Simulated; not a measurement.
Forms of MgCdS₄: one energy to predict

Computed with DFT PBE, scalar-relativistic, plane waves, PAW. All cells share a 420 eV cutoff and Γ-centred k meshes spaced at most about 0.3 Å⁻¹ (about 0.25 or finer for metals, 2π included). No spin polarisation.

These are static total energies at zero pressure. Rows are sorted by volume; energies count from the lowest form computed. Coordination counts S atoms around Cd and Mg (those within 1.25 times the shortest such distance or 1.15 times the sum of covalent radii, 1.27 where that leaves under three; the shortest distance is added where it exceeds 1.18 times the sum of covalent radii). The table shows 6 of 7 forms computed.

| row | form | source | atoms | coordination | V (Å³/atom) | gap on mesh (eV) | ΔE (meV/atom) |
| --- | --- | --- | --- | --- | --- | --- | --- |
| 1 | P4/mmm | invented | 6 | Mg 8, Cd 8 | 20.3 | 0 | 0 |
| 2 | P-6m2 | invented | 6 | Mg 6, Cd 15 from 3.8 Å | 21.5 | 0 | 344 |
| 3 | P4/mmm | invented | 6 | Mg 8, Cd 16 from 3.7 Å | 23.2 | 0 | 201 |
| 4 | I4/mmm | invented | 6 | Mg 4, Cd 4 | 23.3 | 0 | ? |
| 5 | P6/mmm | invented | 6 | Mg 12 from 3.6 Å, Cd 12 from 3.4 Å | 24.2 | 0 | 319 |
| 6 | P4/mmm | invented | 6 | Mg 8 from 3.5 Å, Cd 4 | 34.5 | 0 | 742 |

The cell of row 4:

```
Mg Cd S
1.0
    -3.61843    3.61843    2.66870
     3.61843   -3.61843    2.66870
     3.61843    3.61843   -2.66870
Mg Cd S
1 1 4
Cartesian
  0.0000 0.0000 2.6687
  0.0000 0.0000 0.0000
  1.8382 1.8382 0.0000
  1.7802 1.7802 2.6687
  1.7802 -1.7802 2.6687
  -1.7802 1.7802 2.6687
```

Problem. Estimate the missing energy, and say where the row ranks.

Solution. 0.35 eV/atom, which puts it above row 2 and below row 6. Counting S atoms around Cd and Mg, row 4 has Mg 4, Cd 4 and the lowest form (row 1) has Mg 8, Cd 8.

An observed structure of this formula, if there is one, may be missing.

For metals, differences of a few meV/atom aren't resolved. No dispersion correction is applied, so the spacing and binding between layers, chains or molecules are poorly described (P4/mmm at 34.5 Å³/atom), and this can change margins and order among such cells. Cells relaxed within their symmetry can be saddle points. Some structure types and database cells were kept out of the candidates from the start, so a known form may be missing.
